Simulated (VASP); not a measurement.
Input of a VASP 6.6.1 run:

INCAR

```
PREC = Accurate ; ENCUT = 520
EDIFF = 1E-7 ; ISMEAR = -1
SIGMA = 0.02 ; LREAL = False
LASPH = True ; NELM = 60
ALGO = Normal ; ISIF = 2
LWAVE = False ; LCHARG = False
GGA = PE ; NBANDS = 26
```

Contents of KPOINTS:

```
regular mesh
0
Gamma
  6 6 4
```

Contents of POSCAR:

```
Ga2SbAs
1.0
    4.1453133010      0.0000000000      0.0000000000
    0.0000000000      4.1453133010      0.0000000000
    0.0000000000      0.0000000000      5.9340688604
As Ga Sb
1 2 1
Direct
    0.0000000000      0.0000000000      0.0000000000
    0.0000000000      0.5000000000      0.7671949676
    0.5000000000      0.0000000000      0.2328050324
    0.5000000000      0.5000000000      0.5000000000
```

Potentials or basis: VASP PAW PBE potentials, release 64 (As, Ga_d, Sb).

The run is started by

```sh
$ cat potpaw_PBE.64/As/POTCAR potpaw_PBE.64/Ga_d/POTCAR potpaw_PBE.64/Sb/POTCAR > POTCAR
$ mpirun -np 1 vasp_std > vasp.out
```

Task: What does it give for the band gap on the k mesh?

Result: None (metal or under the smearing width).

Task: Estimate the pressure.

Result: 3.1 GPa.

Task: Predict the largest force.

Result: 0.030 eV/Å.

Stress tensor (GPa, compression positive):
```
3.31 0.00 0.00
0.00 3.31 0.00
0.00 0.00 2.59
```

The run has no spin-orbit coupling, so splittings on Sb are missing.

Time and hardware: the PBE single point behind this (4 atoms in its input) took 55 s (wall time) on one MPI rank of Intel Xeon Platinum 8488C (Sapphire Rapids). The host was shared with other jobs, which can slow a run.
